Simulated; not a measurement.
LiF (h-MgO type), relaxed with r2SCAN, was run under altered settings. All numbers are computed, without spin polarisation but where a row says otherwise.

```
CELL_PARAMETERS angstrom
3.28008 0.00000 0.00000
-1.64004 2.84063 0.00000
0.00000 0.00000 3.99960
ATOMIC_POSITIONS crystal
Li 0.33333 0.66667 0.25000
Li 0.66667 0.33333 0.75000
F 0.66667 0.33333 0.25000
F 0.33333 0.66667 0.75000
```

The base run's other keys:
```yaml
kpoints:
  mp_grid: { grid: [6, 6, 4] }
hamiltonian:
  xc: pbe
scf:
  occupations: { method: fixed }
  n_extra_bands: 5
```

It takes 6 iterations with 745 plane waves at 420 eV and 21 k points, and leaves a mean stress of +3.35 GPa. The gap over this mesh is 7.824 eV.

Outcomes, with energy and stress as changes against the base:
```csv
setting,outcome,ΔF (meV/atom),Δ mean stress (GPa),gap on the mesh (eV),iterations
scf.occupations: gaussian 0.05,converged,0.0,0.00,7.824,6
"kpoints.mp_grid.grid: [1, 1, 8]",converged,+632,+14.78,7.400,7
scf.occupations: fermi_dirac 0.2,converged,0.0,0.00,7.824,6
hamiltonian.pseudopotentials: nc (cutoff then 1320 eV),converged,–,-0.10,7.806,7
scf.mixing.beta: 1.0,converged,0.0,0.00,7.824,6
scf.max_iter: 2,not converged,–,–,–,2
basis.xc_grid: 3,converged,0.0,0.00,7.824,6
hamiltonian.pseudopotentials: ultrasoft,refused,–,–,–,–
scf.mixing.preconditioner: resta,converged,0.0,0.00,7.824,6
scf.mixing.ndim: 30,converged,0.0,0.00,7.824,6
basis.ecutrho_ratio: 1,"converged, warned",-115,-3.15,7.698,6
basis.xc_grid: 1,converged,-0.1,0.00,7.824,6
hamiltonian.xc: hse6,refused,–,–,–,–
hamiltonian.xc: scan,refused,–,–,–,–
```
A dash marks a value that wasn't obtained or can't be compared. Stress is positive in compression.

- kpoints.mp_grid.grid: [1, 1, 8]. The free energy moves by +632 meV an atom, the mean stress by +14.78 GPa and the gap on the mesh by -0.424 eV (to 7.400). The mesh is too coarse.
- hamiltonian.pseudopotentials: nc. Another set of potentials replaces the default one; the cutoff becomes 1320 eV and the cell holds 20 electrons (base 20). The mean stress moves by -0.10 GPa and the gap on the mesh by -0.018 eV (to 7.806). Totals and absolute levels hang on the potentials; gap and stress can be compared.
- scf.max_iter: 2. The calculation stopped without meeting its thresholds. It stopped after 2 iterations; the base needs 6. Nothing that it printed is a property of the solid. Error: did not converge after 2 iterations: dr2 = 1.03e-5 (threshold 1.00e-7), under the density mixer `msr1`, which `scf.mixing.algorithm: auto` chose by the deck's other keys (type `scf.mixing.algorithm: msr1` to keep it) […]
- hamiltonian.pseudopotentials: ultrasoft. The program doesn't start. Error: YAML parse error: line 15 column 29: unknown variant `uspp`, expected one of nc, nc_fr, paw, paw_fr, all_electron
- basis.ecutrho_ratio: 1. The free energy moves by -115 meV an atom, the mean stress by -3.15 GPa and the gap on the mesh by -0.126 eV (to 7.698). A density grid this coarse aliases the density, so the change is an error. Warned: cutoff below recommended.
- hamiltonian.xc: hse6. It is rejected at once. Error: YAML parse error: line 14 column 7: hamiltonian.xc: unknown variant `hse6`, expected one of […]
- hamiltonian.xc: scan. The input is refused before any iteration. Error: YAML parse error: line 14 column 7: hamiltonian.xc: unknown variant `scan`, expected one of […]

Within 1 meV an atom, 0.1 GPa and 0.005 eV of the base stay: scf.occupations: gaussian 0.05; scf.occupations: fermi_dirac 0.2; scf.mixing.beta: 1.0; basis.xc_grid: 3; scf.mixing.preconditioner: resta; scf.mixing.ndim: 30; basis.xc_grid: 1.

Time and hardware: 12 of the runs behind this (inputs of 4 atoms; 1 unconverged or failed) lasted 1.3 to 3.3 s of wall time each (median 1.8 s), on 4 threads (processor not recorded). Of these: PBE single point, 1.6 s. Launch command: `dft run input.yaml --threads 4 --pin off --max-ram 3686MiB --backend cpu --events-out ev --progress --plain --runs-dir out`. The program was a development build.
